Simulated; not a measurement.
**Which of these structures of SbAs lies lowest?**

Theory: DFT, PBE, all-electron LAPW, scalar-relativistic.

Each cell is taken as listed (from a database or a relaxation; residual pressures are under 0.6 GPa and forces under 0.08 eV/Å), on meshes of about 0.2 Å⁻¹ spacing; energies are extrapolated to zero smearing, with no zero-point or thermal terms. Other structures, the observed one among them, may be missing from this set and lie lower. No run is spin-polarised.

Spin–orbit coupling is left out, though it moves levels of the heavy atoms by tenths of an eV or more.

Q: Order the structures by energy per atom, lowest first, and give the differences.
A.
Space group P-6m2 (No. 187). a = 3.910 Å, b = 3.910 Å, c = 3.799 Å, α = 90.00°, β = 90.00°, γ = 120.00°
```
atom  site  symmetry       x       y       z
  Sb    1a      -6m2  0.0000  0.0000  0.0000
  As    1d      -6m2  0.3333  0.6667  0.5000
```
(WC type, relaxed by us; 13×13×12 mesh on the primitive cell, smearing 0.03 eV, P = 0.0 GPa)
B.
Space group F-43m (No. 216). a = 6.550 Å, b = 6.550 Å, c = 6.550 Å, α = 90.00°, β = 90.00°, γ = 90.00°
```tsv
atom	site	symmetry	x	y	z
As	4a	-43m	0.0000	0.0000	0.0000
Sb	4d	-43m	0.2500	0.2500	0.7500
```
(zincblende type, relaxed by us; 9×9×9 mesh on the primitive cell, smearing 0.05 eV, P = 0.0 GPa)
C.
Space group P6_3mc (No. 186). a = 4.934 Å, b = 4.934 Å, c = 6.219 Å, α = 90.00°, β = 90.00°, γ = 120.00°
| atom | site | symmetry | x | y | z |
| --- | --- | --- | --- | --- | --- |
| Sb | 2b | 3m. | 0.3333 | 0.6667 | 0.9712 |
| As | 2b | 3m. | 0.3333 | 0.6667 | 0.4048 |
(wurtzite type, relaxed by us; 10×10×5 mesh on the primitive cell, smearing 0.05 eV, P = 0.0 GPa)
D.
```cif
data_structure
_symmetry_space_group_name_H-M 'Fm-3m'
_symmetry_Int_Tables_number 225
_cell_length_a 5.8476
_cell_length_b 5.8476
_cell_length_c 5.8476
_cell_angle_alpha 90.000
_cell_angle_beta 90.000
_cell_angle_gamma 90.000
_cell_volume 199.96
loop_
_atom_site_label
_atom_site_type_symbol
_atom_site_symmetry_multiplicity
_atom_site_Wyckoff_symbol
_atom_site_fract_x
_atom_site_fract_y
_atom_site_fract_z
_atom_site_occupancy
Sb1 Sb 4 a 0.00000 0.00000 0.00000 1
As1 As 4 b 0.50000 0.00000 0.00000 1
```
(rocksalt type, relaxed by us; 11×11×11 mesh on the primitive cell, smearing 0.05 eV, P = 0.0 GPa)

A: D (0 meV/atom), C (86 meV/atom), A (133 meV/atom), B (247 meV/atom).

Time and hardware: 4 timed runs behind this (inputs of 2 to 4 atoms) needed 19 s to 2.9 min of wall time each, on one thread of Arm Neoverse N1 (where recorded). Some hosts were shared, so the times are rough. The program was a development build.
